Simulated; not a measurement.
**GdMg3 (BiF3 type): zero-pressure volume and bulk modulus with PBEsol + D3(BJ)**

An exercise on one series of results from a longer session: the logs are not shown, and one member is left open.

Program: an electronic-structure code. Level of theory: DFT PBEsol + D3(BJ) with U = 6 eV on Gd 4f, scalar-relativistic, plane waves, PAW. These are calculated values, not measurements.

2 further runs of the same task are left out: 1 that didn't finish, 1 set aside as unsound or not needed.

## The structure to begin with

Symmetry: Fm-3m, No. 225, cubic system. The conventional cell has a = 7.310 Å, b = 7.310 Å, c = 7.310 Å, α = 90.00°, β = 90.00°, γ = 90.00°. Gd (site symmetry m-3m) has 8 Mg at 3.17 Å as nearest neighbours. Around Mg (site symmetry m-3m) lie 8 Mg at 3.17 Å. Mg (site symmetry -43m) is surrounded by 4 Gd at 3.17 Å and 4 Mg at 3.17 Å.

As a file:

```
Gd Mg
1.0
     0.00000    3.65500    3.65500
     3.65500    0.00000    3.65500
     3.65500    3.65500    0.00000
Gd Mg
1 3
Cartesian
  0.0000 0.0000 0.0000
  3.6550 3.6550 3.6550
  1.8275 1.8275 1.8275
  5.4825 5.4825 5.4825
```

An earlier run on this cell at PBE+U (U_eff = 6 eV on Gd 4f) gave 0.69 GPa at 24.414 Å³/atom (6×6×6 mesh), metallic, moments in the atoms' spheres Gd 7.17 μB.

The first run:

input.yaml

```yaml
crystal:
  lattice:
    - [0.0, 3.6549990924, 3.6549990924]
    - [3.6549990924, 0.0, 3.6549990924]
    - [3.6549990924, 3.6549990924, 0.0]
  atoms:
    - { symbol: Gd, position: [0.0, 0.0, 0.0], spin: 7.89 }
    - { symbol: Mg, position: [0.5, 0.5, 0.5] }
    - { symbol: Mg, position: [0.25, 0.25, 0.25] }
    - { symbol: Mg, position: [0.75, 0.75, 0.75] }
basis:
  ecutwfc: 420
  ecutrho_ratio: 4
kpoints:
  mp_grid: { grid: [6, 6, 6] }
hamiltonian:
  xc: pbesol
  dispersion: d3bj
  hubbard: { sites: [{ species: Gd, l: f, u_eff: 6.0 }] }
scf:
  occupations: { method: gaussian, width: 0.05 }
  lower_state_search: "off"
output:
  forces: true
  stress: true
  eigenvalues: true
  populations: true
  hubbard: { sites: [{ species: Gd, l: f }] }
magnetization:
  spin_polarized: true
checkpoint:
  read: start.run
  write: ck
  compress: false
  write_wavefunctions: false
  write_every: 100000
```

start.run holds the state of a PBE+U run on this cell.

Command:

```console
$ dft run input.yaml --threads 4 --pin off --max-ram 6144MiB --backend cpu --events-out ev --progress --plain --runs-dir out
```

Among the steps run: At the given cell; Stepping to 23.944 Å³/atom; Stepping to 22.762 Å³/atom; Stepping to 22.714 Å³/atom; Volume × 0.98 of the new zero; Volume × 1.02 of the new zero; Volume × 0.96 of the new zero; Volume × 1.04 of the new zero.

One table of the session follows, with a row left open; its other results are not shown here.

It belongs to the step «Energy and pressure against volume». 

```
volume (Å³/atom)  energy (meV/atom)  pressure (GPa)
          21.805               5.40            2.02
          22.259               1.26            0.95
          22.714               0.00            0.00
          23.168                  ?               ?
          23.622               4.79           -1.65
```

Estimate the missing values for volume (Å³/atom) = 23.168.

Worked estimate for «energy (meV/atom)». A straight line through the neighbours (22.714, 0.00) and (23.622, 4.79) gives 0.00 + (4.79 − 0.00) × (23.168 − 22.714) / (23.622 − 22.714) = 2.40; a parabola fitted to 3 rows on both sides gives 1.18.

**Answer.** energy (meV/atom): 1.25; pressure (GPa): -0.86. In «energy (meV/atom)» the line misses by +1.15 and the parabola by -0.07.

Limits of these values: Warnings in the runs' records: filled band counts differ across k points.

Timing: 9 of the runs behind this (inputs of 4 atoms) took 2.3 to 4.2 s of wall time each (median 3.9 s), on 4 threads of Arm Neoverse V1. Among them: PBE+U single point, 2.3 s. The hosts were shared, so the times are rough. The program was a development build.
